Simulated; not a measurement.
Relaxing PdS in the wurtzite type

First guess:

```xyz
4
Lattice="3.7927 0.0000 0.0000 -1.8963 3.2845 0.0000 0.0000 0.0000 6.1820" Properties=species:S:1:pos:R:3 pbc="T T T"
Pd    0.0000    2.1897    0.0000
Pd    1.8963    1.0948    3.0910
S     0.0000    2.1897    2.3244
S     1.8963    1.0948    5.4155
```

The calculation used DFT, PBE, PAW with the program's default frozen-core files, scalar-relativistic.

Cell and atoms relax within the symmetry of the start on a 12×12×7 k mesh with 0.05 eV Fermi–Dirac smearing.

The start is built from a prototype, known or not as a phase of this compound; the cutoff is 420 eV.

Spin polarisation is left out, and whether a magnetic state lies lower isn't shown here.

Q: What is the pressure of the first guess?

A: 4.43 GPa.

Q: What does it relax to?

A: a = 3.658 Å, b = 3.658 Å, c = 6.794 Å, α = 90.00°, β = 90.00°, γ = 120.00° (conventional cell), 19.68 Å³ per atom:
```
CELL_PARAMETERS angstrom
3.65823 0.00000 0.00000
-1.82912 3.16812 0.00000
0.00000 0.00000 6.79370
ATOMIC_POSITIONS crystal
Pd 0.33333 0.66667 0.01347
Pd 0.66667 0.33333 0.51347
S 0.33333 0.66667 0.36253
S 0.66667 0.33333 0.86253
```

Q: How much energy does the relaxation release?

A: 27 meV/atom.

Timing: the run behind this (4 atoms in its input) needed 2.5 min of wall time on one thread (processor not recorded). The program was a development build.
